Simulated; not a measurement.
The calculation used an electronic-structure code, DFT PBE, scalar-relativistic, plane waves, PAW. All cells share a 420 eV cutoff and Γ-centred k meshes spaced at most about 0.3 Å⁻¹ (about 0.25 or finer for metals, 2π included). No spin polarisation.

These are static total energies at zero pressure.

Two forms of LiAl₅B were relaxed alike.

1.

```yaml
crystal:
  lattice:
    - [3.86199, 0.00000, 0.00000]
    - [0.00000, 3.86199, 0.00000]
    - [0.00000, 0.00000, 6.99172]
  atoms:
    - { symbol: Li, position: [0.00000, 0.00000, 0.00000] }
    - { symbol: Al, position: [0.50000, 0.50000, 0.00000] }
    - { symbol: Al, position: [0.50000, 0.00000, 0.29661] }
    - { symbol: Al, position: [0.00000, 0.50000, 0.29661] }
    - { symbol: Al, position: [0.50000, 0.00000, 0.70339] }
    - { symbol: Al, position: [0.00000, 0.50000, 0.70339] }
    - { symbol: B, position: [0.00000, 0.00000, 0.50000] }
```

2.

```yaml
crystal:
  lattice:
    - [2.56031, 1.47820, 4.72408]
    - [-2.56031, 1.47820, 4.72408]
    - [0.00000, -2.95639, 4.72408]
  atoms:
    - { symbol: Li, position: [0.50000, 0.50000, 0.50000] }
    - { symbol: Al, position: [0.84963, 0.84963, 0.84963] }
    - { symbol: Al, position: [0.15037, 0.15037, 0.15037] }
    - { symbol: Al, position: [0.50000, 0.50000, 0.00000] }
    - { symbol: Al, position: [0.00000, 0.50000, 0.50000] }
    - { symbol: Al, position: [0.50000, 0.00000, 0.50000] }
    - { symbol: B, position: [0.00000, 0.00000, 0.00000] }
```

Question: Which is lower in energy, and by how much?

Answer: Cell 1 is lower, by 107 meV/atom. Cell 1 has space group P4/mmm (No. 123), 14.9 Å³/atom and no gap on its mesh; cell 2 has space group R-3m (No. 166), 15.3 Å³/atom and no gap. Counting Al or Li atoms around B (for each partner element, those within 1.25 times its shortest distance or 1.15 times the sum of covalent radii, where it is the nearest in units of that sum or under 1.3; a plus sign parts groups by distance over the sum of covalent radii), cell 1 has B 8 and cell 2 has B 2+6. Even the lower one lies +0.13 eV/atom against the reference forms of the elements (uncorrected), so neither is stable at this level. In cell 1, Li is surrounded by 12 Al at 2.73–2.83 Å; Al on a site of symmetry 4/mmm has 4 Li at 2.73 Å and 8 Al at 2.83 Å; B is surrounded by 8 Al at 2.40 Å; 1 more site not described. In cell 2, Li is surrounded by 6 Al at 2.79 Å and 6 Al at 2.97 Å; Al on a site of symmetry 3m has 1 B at 2.13 Å, 3 Li at 2.97 Å, 6 Al at 2.98–2.99 Å and 6 Al at 3.33 Å; B is surrounded by 2 Al at 2.13 Å and 6 Al at 2.56 Å; 1 more site not described. Both come from invented guesses.

Cells relaxed within their symmetry can be saddle points.
